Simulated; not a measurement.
Method: DFT PBE, scalar-relativistic, plane waves, PAW, and for the lanthanide a 4f-in-core norm-conserving potential. Settings: cutoff 770 eV, Γ-centred meshes spaced at most about 0.3 Å⁻¹, and about 0.25 Å⁻¹ or finer for metals (2π included), Gaussian smearing. No spin polarisation in the final relaxations.

All energies are static (0 K, no zero-point motion). All come from trial cells, and lower structures may exist.

Question: These unrelaxed guesses for ErSbRh3 are each relaxed within their symmetry. Order them by the energy at which they end, lowest first.
A.

```
Er Sb Rh
1.0
     4.47059    0.00000    0.00000
     0.00000    4.47059    0.00000
     0.00000    0.00000    4.47059
Er Sb Rh
1 1 3
Direct
  0.00000 0.00000 0.00000
  0.50000 0.50000 0.50000
  0.50000 0.00000 0.00000
  0.00000 0.50000 0.00000
  0.00000 0.00000 0.50000
```

B.

```
Er Sb Rh
1.0
     4.48040    0.00000    0.00000
     0.00000    4.48040    0.00000
     0.00000    0.00000    4.68110
Er Sb Rh
1 1 3
Direct
  0.00000 0.00000 0.00000
  0.50000 0.50000 0.00000
  0.00000 0.50000 0.00000
  0.50000 0.00000 0.00000
  0.00000 0.00000 0.50000
```

C.

```
Er Sb Rh
1.0
     4.37104    0.00000    0.00000
     0.00000    4.37104    0.00000
     0.00000    0.00000    4.37104
Er Sb Rh
1 1 3
Direct
  0.00000 0.00000 0.00000
  0.50000 0.50000 0.50000
  0.00000 0.50000 0.50000
  0.50000 0.00000 0.50000
  0.50000 0.50000 0.00000
```

Answer: C (ends in Pm-3m, antiperovskite type, 0 meV/atom), B (ends in P4/mmm, 0.50 eV/atom), A (ends in Pm-3m, antiperovskite type, 0.72 eV/atom). Even the lowest end lies +0.15 eV/atom against the elements.

These runs have no spin–orbit coupling, which can matter for Sb. Cells relaxed within their symmetry can be saddle points. Some structure types and database cells were kept out of the candidates from the start, so a known form may be missing.

The lanthanide is trivalent by construction, without f bands, f moments or other valences. The reference runs of the other elements, and any phases without the lanthanide, used 420 eV, which shifts energies against them by under 10 meV/atom. The lanthanide's reference is the lowest of its hcp, dhcp and fcc cells.

Run times: 3 of the runs behind this (PBE cell relaxation; inputs of 5 atoms) took 82 s to 4.3 min of wall time each, on one thread of Arm Neoverse V1. Launch command: `dft run input.yaml --threads 1 --pin off --max-ram 2560MiB --backend cpu --events-out ev --progress --plain --runs-dir out`. The hosts were shared, so the times are rough. The program was a development build.
